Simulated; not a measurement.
# BP: strong compression

Aim: compress BP (zincblende type) step by step, far beyond the usual range, and follow pressure and electronic structure. Methods of the runs shown: LAPW and crystal datasets. Companion runs by PAW are cited. Its runs: the reference run (LAPW); volume scaled by 1 (crystal datasets); volume scaled by 0.94 (LAPW); volume scaled by 0.88 (LAPW); volume scaled by 0.8 (LAPW and crystal datasets); volume scaled by 0.72 (LAPW); volume scaled by 0.64 (LAPW); volume scaled by 0.55 (LAPW and crystal datasets).

Computed with an electronic-structure code (DFT r²SCAN, with the methods named in each step, unless a step's input says otherwise).

## (1) The structure to begin with

Symmetry: F-43m, No. 216, cubic system. The conventional cell has a = 4.536 Å, b = 4.536 Å, c = 4.536 Å, α = 90.00°, β = 90.00°, γ = 90.00°. Around B (site symmetry -43m) lie 4 P at 1.96 Å. P (site symmetry -43m) has 4 B at 1.96 Å in its first shell of neighbours.

As a file:

```cif
data_structure
_symmetry_space_group_name_H-M 'P 1'
_symmetry_Int_Tables_number 1
_cell_length_a 3.2077
_cell_length_b 3.2077
_cell_length_c 3.2077
_cell_angle_alpha 60.000
_cell_angle_beta 60.000
_cell_angle_gamma 60.000
_cell_volume 23.34
loop_
_atom_site_label
_atom_site_type_symbol
_atom_site_fract_x
_atom_site_fract_y
_atom_site_fract_z
_atom_site_occupancy
B1 B 0.00000 0.00000 0.00000 1
P1 P 0.25000 0.25000 0.25000 1
```

Whether this phase is the stable one at these pressures isn't tested.

Atoms are numbered in the order of the input: B1, P2.

## (2) The reference volume, LAPW

input.yaml

```yaml
crystal:
  lattice:
    - [0.0, 2.2681892138, 2.2681892138]
    - [2.2681892138, 0.0, 2.2681892138]
    - [2.2681892138, 2.2681892138, 0.0]
  atoms:
    - { symbol: B, position: [0.0, 0.0, 0.0] }
    - { symbol: P, position: [0.25, 0.25, 0.25] }
kpoints:
  mp_grid: { grid: [16, 16, 16] }
  band_path:
    path:
      - [0.0, 0.0, 0.0]
      - [-0.5, -0.5, 0.0]
      - [-0.375, -0.375, 0.25]
      - [-0.375, 0.0, 0.375]
      - [0.0, 0.0, 0.0]
      - [0.0, 0.0, 0.5]
      - [-0.5, -0.25, 0.25]
      - [-0.5, -0.5, 0.0]
    npoints: 14
scf:
  occupations: { method: fermi_dirac, width: 0.08 }
hamiltonian:
  xc: r2scan
  pseudopotentials: { kind: all_electron, lapw: { basis_error: 0.001 } }
output:
  forces: true
  stress: true
  eigenvalues: true
  populations: true
  dos: { projected: true, de: 0.2, e_range: [-14, 8] }
```

Started as:

```console
$ dft run input.yaml --threads 1 --pin off --max-ram 2048MiB --backend cpu --events-out ev --progress --plain --runs-dir out
```

Output, shortened:

```text
B: projections on atomic orbitals take those of the free atom 1s2 2s2 2p1, of charge +0.00 (hamiltonian.pseudopotentials.projection_atoms)
P: projections on atomic orbitals take those of the free atom 1s2 2s2 2p6 3s2 3p3, of charge +0.00 (hamiltonian.pseudopotentials.projection_atoms)
LAPW: plane waves up to 8.589 Å⁻¹, error target 1.0e-3 eV per atom; small_component_spin mean_spin; B in spheres of 0.908 Å, 5 of its electrons in bands, Dirac shells []; P in spheres of 1.056 Å, 13 of its electrons in bands, Dirac shells []
[...]
Pseudopotentials: kind: all_electron
Pseudopotential: B, LAPW, valence charge 5, Koelling and Harmon's equation, gaussian nucleus
Pseudopotential: P, LAPW, valence charge 13, Koelling and Harmon's equation, gaussian nucleus
Functional definition: r2SCAN
[...]
Crystal: 2 atoms, lattice volume = 23.338 Å³
Basis set: ecut = 281.03389347520516 eV, 259 PW (Γ), exchange–correlation at level 3
Bands: 13, of which v1, the nominal top of the filled ones, is band 9 counted from 1 (8 counted from 0)
Symmetry: 24 space group operations
Space group: F-43m (ITA 216), of the structure as read, at distance tolerance 2.9e-5 Å
k-points: 145 of 4096 (time reversal used)
[...]
SCF iter   1: F=—  HF=-9990.855344 eV  |F-HF|=—  |Δ(HF+E_count)|=         —  Δρ=8.15e-2  dr2=1.70e0  dr2_τ=3.98e-2  ethr=9.42e-3  ⟨swp⟩=2.0  Hψ=13722  notcnv=0
[...]
the basis was enlarged: its passes take 895.9 KiB over the memory plan, 1 of 1 planned eigensolver slots
[...]
SCF iter   6: F=-9990.462472 eV  HF=-9990.462472 eV  |F-HF|=6.19e-8  |Δ(HF+E_count)|=   3.67e-6  Δρ=1.15e-5  dr2=1.18e-8  dr2_τ=7.09e-9  ethr=8.68e-9  ⟨swp⟩=3.0  Hψ=5167  notcnv=0
[...]
NSCF: frozen V_eff on 99 k-points
SCF converged after 6 iterations
Free energy (F): -9990.462472 eV
[...]
E sigma→0 (E₀):  -9990.462471 eV
Entropy (-TS):   -0.000001 eV (-0.001 meV/atom)
Fermi energy:    10.872702 eV
[...]
--- Forces (eV/Å), atoms counted from 1 ---
  atom   1  B      0.00000000    -0.00000000     0.00000000
  atom   2  P     -0.00000000     0.00000000    -0.00000000
[...]
--- Stress (GPa, compression-positive) ---
       -0.023997       0.000000      -0.000000
        0.000000      -0.023997       0.000000
       -0.000000       0.000000      -0.023997
  P = ⅓ Tr σ = -0.0240 GPa (-0.240 kbar)
--- Band table (eV; the first three rows and the last of 145) ---
  k-point 0: bands = ["-165.9995", "-162.5540", "-111.0412", "-111.0412", "-111.0412", "-6.1089", "10.1797", "10.1797", "10.1797", "13.7793", "13.7793", "13.7793", "18.1715"]
[...]
--- Löwdin populations: 2 sites ---
  site symbol       q [e]
     0      B      5.6266
     1      P     14.3112
  spilling = 0.003107 (of n_electrons = 20.000000)
```

It took 44 s on 1 thread of Intel Xeon at 2.50GHz (Skylake/Cascade Lake), shared host; peak memory 0.36 GiB.

In short: pressure -0.02 GPa; gap 1.42 eV, indirect from Γ to Γ–X.

Levels at the path's labelled points, in eV from the valence-band top:

| point | band 6 | band 7 | band 8 | band 9 | band 10 | band 11 | band 12 |
| --- | --- | --- | --- | --- | --- | --- | --- |
| Γ | -16.29 | 0.00 | 0.00 | 0.00 | 3.60 | 3.60 | 3.60 |
| X | -11.12 | -9.15 | -4.36 | -4.36 | 1.50 | 1.89 | 12.96 |
| U | -11.14 | -8.71 | -6.52 | -3.71 | 2.37 | 6.42 | 10.36 |
| K | -11.14 | -8.71 | -6.52 | -3.71 | 2.37 | 6.42 | 10.36 |
| Γ | -16.29 | 0.00 | 0.00 | 0.00 | 3.60 | 3.60 | 3.60 |
| L | -12.79 | -9.52 | -1.87 | -1.87 | 4.11 | 4.98 | 4.98 |
| W | -10.84 | -8.63 | -5.94 | -5.74 | 5.75 | 7.17 | 7.79 |
| X | -11.12 | -9.15 | -4.36 | -4.36 | 1.50 | 1.89 | 12.96 |

States per cell, counted by energy window (eV from the valence-band top, on a grid of 0.20 eV):

| from | to | total | P 3p | B 2p | B 2s | P 3s |
| --- | --- | --- | --- | --- | --- | --- |
| -10 | -9 | 0.09 | 0.05 | 0.02 | 0.02 | 0.00 |
| -9 | -8 | 0.84 | 0.42 | 0.13 | 0.23 | 0.05 |
| -8 | -7 | 0.40 | 0.18 | 0.09 | 0.08 | 0.05 |
| -7 | -6 | 0.47 | 0.23 | 0.15 | 0.05 | 0.03 |
| -6 | -5 | 0.73 | 0.36 | 0.28 | 0.05 | 0.03 |
| -5 | -4 | 0.95 | 0.48 | 0.39 | 0.04 | 0.03 |
| -4 | -3 | 0.99 | 0.50 | 0.43 | 0.03 | 0.02 |
| -3 | -2 | 0.88 | 0.44 | 0.41 | 0.02 | 0.01 |
| -2 | -1 | 0.49 | 0.24 | 0.24 | 0.01 | 0.00 |
| -1 | 0 | 0.16 | 0.07 | 0.08 | 0.00 | 0.00 |
| 0 | 1 | 0.00 | 0.00 | 0.00 | 0.00 | 0.00 |
| 1 | 2 | 0.08 | 0.02 | 0.01 | 0.02 | 0.01 |
| 2 | 3 | 0.40 | 0.10 | 0.11 | 0.07 | 0.05 |
| 3 | 4 | 0.75 | 0.20 | 0.25 | 0.08 | 0.07 |
| 4 | 5 | 1.14 | 0.28 | 0.39 | 0.10 | 0.12 |
| 5 | 6 | 1.13 | 0.38 | 0.33 | 0.09 | 0.06 |

## (3) Volume scaled by 1, crystal datasets

input.yaml

```yaml
crystal:
  lattice:
    - [0.0, 2.2681892138, 2.2681892138]
    - [2.2681892138, 0.0, 2.2681892138]
    - [2.2681892138, 2.2681892138, 0.0]
  atoms:
    - { symbol: B, position: [0.0, 0.0, 0.0] }
    - { symbol: P, position: [0.25, 0.25, 0.25] }
kpoints:
  mp_grid: { grid: [16, 16, 16] }
scf:
  occupations: { method: fermi_dirac, width: 0.08 }
hamiltonian:
  xc: r2scan
  pseudopotentials: { kind: all_electron, datasets: crystal }
output:
  forces: true
  stress: true
  eigenvalues: true
```

Started as:

```console
$ dft run input.yaml --threads 1 --pin off --max-ram 2048MiB --backend cpu --events-out ev --progress --plain --runs-dir out
```

Output, shortened:

```text
[...]
[... 1 set-up line as earlier in the session ...]
Pseudopotential: B, paw, valence charge 3, recommended cutoff 280 eV (normal), Koelling and Harmon's equation, gaussian nucleus
Pseudopotential: P, paw, valence charge 5, recommended cutoff 280 eV (normal), Koelling and Harmon's equation, gaussian nucleus
[... 1 set-up line as earlier in the session ...]
[...]
Crystal: 2 atoms, lattice volume = 23.338 Å³
Basis set: ecut = 280 eV, 259 PW (Γ), exchange–correlation on 72×72×72 points (27 copies of the dense FFT grid, shifted against one another)
Bands: 8, of which v1, the nominal top of the filled ones, is band 4 counted from 1 (3 counted from 0)
[... 2 set-up lines as earlier in the session ...]
k-points: 145 of 4096 (time reversal used)
[...]
Past the cutoffs: a stress includes 0.0025 GPa for waves and charges beyond them, in addition to the slope of what the spheres take
In the spheres:  the bands' charges fall short by 4.4e-6 e at most (sound up to 1e-3)
Fermi energy:    10.872636 eV
[...]
  The terms above E_closure are by the made datasets' own strengths, without shells solved beside the bands.
--- Forces (eV/Å), atoms counted from 1 ---
  atom   1  B      0.00000000    -0.00000000     0.00000000
  atom   2  P     -0.00000000     0.00000000     0.00000000
[...]
--- Stress (GPa, compression-positive) ---
       -0.032175      -0.000000      -0.000000
        0.000000      -0.032175       0.000000
       -0.000000       0.000000      -0.032175
  P = ⅓ Tr σ = -0.0322 GPa (-0.322 kbar)
--- Band table (eV; the first three rows and the last of 145) ---
  k-point 0: bands = ["-6.1089", "10.1798", "10.1798", "10.1798", "13.7792", "13.7792"]
[...]
```

It took 28 s on 1 thread of Intel Xeon at 2.50GHz (Skylake/Cascade Lake), shared host; peak memory 0.49 GiB.

Result: pressure -0.03 GPa; gap on the k mesh 1.42 eV.

## (4) Volume scaled by 0.94, LAPW

input.yaml

```yaml
crystal:
  lattice:
    - [0.0, 2.2218866457, 2.2218866457]
    - [2.2218866457, 0.0, 2.2218866457]
    - [2.2218866457, 2.2218866457, 0.0]
  atoms:
    - { symbol: B, position: [0.0, 0.0, 0.0] }
    - { symbol: P, position: [0.25, 0.25, 0.25] }
kpoints:
  mp_grid: { grid: [16, 16, 16] }
scf:
  occupations: { method: fermi_dirac, width: 0.08 }
hamiltonian:
  xc: r2scan
  pseudopotentials: { kind: all_electron, lapw: { basis_error: 0.001 } }
output:
  forces: true
  stress: true
  eigenvalues: true
  populations: true
```

Started as:

```console
$ dft run input.yaml --threads 1 --pin off --max-ram 2048MiB --backend cpu --events-out ev --progress --plain --runs-dir out
```

Output, shortened:

```text
B: projections on atomic orbitals take those of the free atom 1s2 2s2 2p1, of charge +0.00 (hamiltonian.pseudopotentials.projection_atoms)
P: projections on atomic orbitals take those of the free atom 1s2 2s2 2p6 3s2 3p3, of charge +0.00 (hamiltonian.pseudopotentials.projection_atoms)
LAPW: plane waves up to 8.812 Å⁻¹, error target 1.0e-3 eV per atom; small_component_spin mean_spin; B in spheres of 0.886 Å, 5 of its electrons in bands, Dirac shells []; P in spheres of 1.039 Å, 13 of its electrons in bands, Dirac shells []
[...]
[... 4 set-up lines as earlier in the session ...]
[...]
Crystal: 2 atoms, lattice volume = 21.938 Å³
[...]
SCF converged after 6 iterations
Free energy (F): -9990.413872 eV
[...]
E sigma→0 (E₀):  -9990.413870 eV
Entropy (-TS):   -0.000002 eV (-0.001 meV/atom)
Fermi energy:    11.753291 eV
[...]
--- Forces (eV/Å), atoms counted from 1 ---
  atom   1  B      0.00000000     0.00000000    -0.00000000
  atom   2  P     -0.00000000     0.00000000    -0.00000000
[...]
--- Stress (GPa, compression-positive) ---
       11.724566       0.000000      -0.000000
        0.000000      11.724566       0.000000
       -0.000000       0.000000      11.724566
  P = ⅓ Tr σ = 11.7246 GPa (117.246 kbar)
--- Band table (eV; the first three rows and the last of 145) ---
  k-point 0: bands = ["-164.7781", "-161.6139", "-110.0981", "-110.0981", "-110.0981", "-5.7651", "11.1069", "11.1069", "11.1069", "14.8082", "14.8082", "14.8082", "20.1094"]
[...]
--- Löwdin populations: 2 sites ---
  site symbol       q [e]
     0      B      5.6773
     1      P     14.2579
  spilling = 0.003241 (of n_electrons = 20.000000)
```

Wall time 36 s (1 thread of Intel Xeon at 2.50GHz (Skylake/Cascade Lake), shared host); peak memory 0.36 GiB.

Read from it: pressure 11.72 GPa; gap on the k mesh 1.32 eV.

## (5) Volume scaled by 0.88, LAPW

Changes to input.yaml since step 4:

```diff
@@ -2,5 +2,5 @@
   lattice:
-    - [0.0, 2.2218866457, 2.2218866457]
-    - [2.2218866457, 0.0, 2.2218866457]
-    - [2.2218866457, 2.2218866457, 0.0]
+    - [0.0, 2.1735693677, 2.1735693677]
+    - [2.1735693677, 0.0, 2.1735693677]
+    - [2.1735693677, 2.1735693677, 0.0]
   atoms:
```

Started as:

```console
$ dft run input.yaml --threads 1 --pin off --max-ram 2048MiB --backend cpu --events-out ev --progress --plain --runs-dir out
```

Output, shortened:

```text
B: projections on atomic orbitals take those of the free atom 1s2 2s2 2p1, of charge +0.00 (hamiltonian.pseudopotentials.projection_atoms)
P: projections on atomic orbitals take those of the free atom 1s2 2s2 2p6 3s2 3p3, of charge +0.00 (hamiltonian.pseudopotentials.projection_atoms)
LAPW: plane waves up to 9.058 Å⁻¹, error target 1.0e-3 eV per atom; small_component_spin mean_spin; B in spheres of 0.862 Å, 5 of its electrons in bands, Dirac shells []; P in spheres of 1.020 Å, 13 of its electrons in bands, Dirac shells []
[...]
[... 4 set-up lines as earlier in the session ...]
[...]
Crystal: 2 atoms, lattice volume = 20.538 Å³
[...]
SCF converged after 6 iterations
Free energy (F): -9990.246351 eV
[...]
E sigma→0 (E₀):  -9990.246349 eV
Entropy (-TS):   -0.000004 eV (-0.002 meV/atom)
Fermi energy:    12.732061 eV
[...]
--- Forces (eV/Å), atoms counted from 1 ---
  atom   1  B      0.00000000    -0.00000000     0.00000000
  atom   2  P     -0.00000000     0.00000000    -0.00000000
[...]
--- Stress (GPa, compression-positive) ---
       27.385769      -0.000000      -0.000000
       -0.000000      27.385769       0.000000
       -0.000000       0.000000      27.385769
  P = ⅓ Tr σ = 27.3858 GPa (273.858 kbar)
--- Band table (eV; the first three rows and the last of 145) ---
  k-point 0: bands = ["-163.4292", "-160.5671", "-109.0479", "-109.0479", "-109.0479", "-5.3755", "12.1394", "12.1394", "12.1394", "15.9735", "15.9735", "15.9735", "22.2504"]
[...]
--- Löwdin populations: 2 sites ---
  site symbol       q [e]
     0      B      5.7331
     1      P     14.1991
  spilling = 0.003391 (of n_electrons = 20.000000)
```

It took 36 s on 1 thread of Intel Xeon at 2.50GHz (Skylake/Cascade Lake), shared host; peak memory 0.36 GiB.

Result: pressure 27.39 GPa; gap on the k mesh 1.21 eV.

## (6) Volume scaled by 0.8, LAPW

input.yaml

```yaml
crystal:
  lattice:
    - [0.0, 2.1056003454, 2.1056003454]
    - [2.1056003454, 0.0, 2.1056003454]
    - [2.1056003454, 2.1056003454, 0.0]
  atoms:
    - { symbol: B, position: [0.0, 0.0, 0.0] }
    - { symbol: P, position: [0.25, 0.25, 0.25] }
kpoints:
  mp_grid: { grid: [16, 16, 16] }
  band_path:
    path:
      - [0.0, 0.0, 0.0]
      - [-0.5, -0.5, 0.0]
      - [-0.375, -0.375, 0.25]
      - [-0.375, 0.0, 0.375]
      - [0.0, 0.0, 0.0]
      - [0.0, 0.0, 0.5]
      - [-0.5, -0.25, 0.25]
      - [-0.5, -0.5, 0.0]
    npoints: 8
scf:
  occupations: { method: fermi_dirac, width: 0.08 }
hamiltonian:
  xc: r2scan
  pseudopotentials: { kind: all_electron, lapw: { basis_error: 0.001 } }
output:
  forces: true
  stress: true
  eigenvalues: true
  populations: true
  dos: { projected: true, de: 0.2, e_range: [-14, 8] }
```

Started as:

```console
$ dft run input.yaml --threads 1 --pin off --max-ram 2048MiB --backend cpu --events-out ev --progress --plain --runs-dir out
```

Output, shortened:

```text
B: projections on atomic orbitals take those of the free atom 1s2 2s2 2p1, of charge +0.00 (hamiltonian.pseudopotentials.projection_atoms)
P: projections on atomic orbitals take those of the free atom 1s2 2s2 2p6 3s2 3p3, of charge +0.00 (hamiltonian.pseudopotentials.projection_atoms)
LAPW: plane waves up to 9.430 Å⁻¹, error target 1.0e-3 eV per atom; small_component_spin mean_spin; B in spheres of 0.831 Å, 5 of its electrons in bands, Dirac shells []; P in spheres of 0.993 Å, 13 of its electrons in bands, Dirac shells []
[...]
[... 4 set-up lines as earlier in the session ...]
[...]
Crystal: 2 atoms, lattice volume = 18.671 Å³
[...]
NSCF: frozen V_eff on 57 k-points
SCF converged after 6 iterations
Free energy (F): -9989.766894 eV
[...]
E sigma→0 (E₀):  -9989.766888 eV
Entropy (-TS):   -0.000011 eV (-0.006 meV/atom)
Fermi energy:    14.220386 eV
[...]
--- Forces (eV/Å), atoms counted from 1 ---
  atom   1  B      0.00000000     0.00000000    -0.00000000
  atom   2  P     -0.00000000     0.00000000     0.00000000
[...]
--- Stress (GPa, compression-positive) ---
       56.865242      -0.000000      -0.000000
       -0.000000      56.865242       0.000000
       -0.000000       0.000000      56.865242
  P = ⅓ Tr σ = 56.8652 GPa (568.652 kbar)
--- Band table (eV; the first three rows and the last of 145) ---
  k-point 0: bands = ["-161.3977", "-158.9705", "-107.4461", "-107.4461", "-107.4461", "-4.7658", "13.7123", "13.7123", "13.7123", "17.7943", "17.7943", "17.7943", "25.4438"]
[...]
--- Löwdin populations: 2 sites ---
  site symbol       q [e]
     0      B      5.8168
     1      P     14.1107
  spilling = 0.003621 (of n_electrons = 20.000000)
```

Wall time 42 s (1 thread of Intel Xeon at 2.50GHz (Skylake/Cascade Lake), shared host); peak memory 0.37 GiB.

In short: pressure 56.87 GPa; gap 1.02 eV, indirect from Γ to X.

## (7) Volume scaled by 0.8, crystal datasets

input.yaml

```yaml
crystal:
  lattice:
    - [0.0, 2.1056003454, 2.1056003454]
    - [2.1056003454, 0.0, 2.1056003454]
    - [2.1056003454, 2.1056003454, 0.0]
  atoms:
    - { symbol: B, position: [0.0, 0.0, 0.0] }
    - { symbol: P, position: [0.25, 0.25, 0.25] }
kpoints:
  mp_grid: { grid: [16, 16, 16] }
scf:
  occupations: { method: fermi_dirac, width: 0.08 }
hamiltonian:
  xc: r2scan
  pseudopotentials: { kind: all_electron, datasets: crystal }
output:
  forces: true
  stress: true
  eigenvalues: true
```

Started as:

```console
$ dft run input.yaml --threads 1 --pin off --max-ram 2048MiB --backend cpu --events-out ev --progress --plain --runs-dir out
```

Output, shortened:

```text
[...]
[... 1 set-up line as earlier in the session ...]
Pseudopotential: B, paw, valence charge 3, recommended cutoff 340 eV (normal), Koelling and Harmon's equation, gaussian nucleus
Pseudopotential: P, paw, valence charge 5, recommended cutoff 340 eV (normal), Koelling and Harmon's equation, gaussian nucleus
[... 1 set-up line as earlier in the session ...]
[...]
Crystal: 2 atoms, lattice volume = 18.671 Å³
Basis set: ecut = 340 eV, 283 PW (Γ), exchange–correlation on 72×72×72 points (27 copies of the dense FFT grid, shifted against one another)
Bands: 8, of which v1, the nominal top of the filled ones, is band 4 counted from 1 (3 counted from 0)
[... 1 set-up line as earlier in the session ...]
Space group: F-43m (ITA 216), of the structure as read, at distance tolerance 2.7e-5 Å
k-points: 145 of 4096 (time reversal used)
[...]
Past the cutoffs: a stress includes 0.0020 GPa for waves and charges beyond them, in addition to the slope of what the spheres take
In the spheres:  the bands' charges fall short by 2.3e-6 e at most (sound up to 1e-3)
Fermi energy:    14.220309 eV
[...]
  The terms above E_closure are by the made datasets' own strengths, without shells solved beside the bands.
--- Forces (eV/Å), atoms counted from 1 ---
  atom   1  B      0.00000000    -0.00000000     0.00000000
  atom   2  P     -0.00000000     0.00000000    -0.00000000
[...]
--- Stress (GPa, compression-positive) ---
       56.851407      -0.000000      -0.000000
        0.000000      56.851407       0.000000
        0.000000       0.000000      56.851407
  P = ⅓ Tr σ = 56.8514 GPa (568.514 kbar)
--- Band table (eV; the first three rows and the last of 145) ---
  k-point 0: bands = ["-4.7656", "13.7121", "13.7121", "13.7121", "17.7943", "17.7943"]
[...]
```

It took 28 s on 1 thread of Intel Xeon at 2.50GHz (Skylake/Cascade Lake), shared host; peak memory 0.5 GiB.

In short: pressure 56.85 GPa; gap on the k mesh 1.02 eV.

(Continued in part 2 of 2.)
